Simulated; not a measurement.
**Is this BaTe structure stable?**

It was reached by relaxing an invented guess, and it needn't be the stable form of this composition.

Method: DFT PBE, scalar-relativistic, plane waves, PAW. Cutoff 420 eV, Γ-centred 6×6×2 mesh (8-atom cell), Gaussian smearing of 0.02 eV, no spin polarisation.

```cif
data_structure
_symmetry_space_group_name_H-M 'P 1'
_symmetry_Int_Tables_number 1
_cell_length_a 4.9416
_cell_length_b 4.9416
_cell_length_c 16.8018
_cell_angle_alpha 90.000
_cell_angle_beta 90.000
_cell_angle_gamma 120.000
_cell_volume 355.32
loop_
_atom_site_label
_atom_site_type_symbol
_atom_site_fract_x
_atom_site_fract_y
_atom_site_fract_z
_atom_site_occupancy
Ba1 Ba 0.66667 0.33333 0.87714 1
Ba2 Ba 0.33333 0.66667 0.12286 1
Ba3 Ba 0.33333 0.66667 0.37714 1
Ba4 Ba 0.66667 0.33333 0.62286 1
Te1 Te 0.00000 0.00000 0.00000 1
Te2 Te 0.00000 0.00000 0.50000 1
Te3 Te 0.66667 0.33333 0.25000 1
Te4 Te 0.33333 0.66667 0.75000 1
```

Energies over the elements count from the elements' standard structures at the same level, with no fitted energy shifts.

Task: These tests were run: energy against the elements; random kick, then relaxation without symmetry; phonons on a 2×2×1 q mesh. What do they show?

Result:

| test | result |
| --- | --- |
| energy against the elements | −1.782 eV/atom |
| random kick, then relaxation without symmetry | returns |
| phonons on a 2×2×1 q mesh | no imaginary mode on the mesh |

It fails none of these tests. Whether a mixture of other phases lies lower isn't tested here.

These runs have no spin–orbit coupling, which can matter for Te. The reference form of Te is held partly by dispersion forces, which this level lacks. The kick test ran on a coarse mesh. The run for the phonons used a 6×6×2 k mesh.

Wall time of the runs, where recorded: PBE single point (8 atoms), 2.2 s; PBE cell relaxation (8 atoms), 11 s; PBE phonon run, 7.5 min. They ran on 4 threads of Arm Neoverse V2. Launch command: `dft run input.yaml --threads 4 --pin off --max-ram 8192MiB --backend cpu --events-out ev --progress --plain --runs-dir out`. Each time covers all that its run computed. The hosts were shared, so the times are rough. The program was a development build.
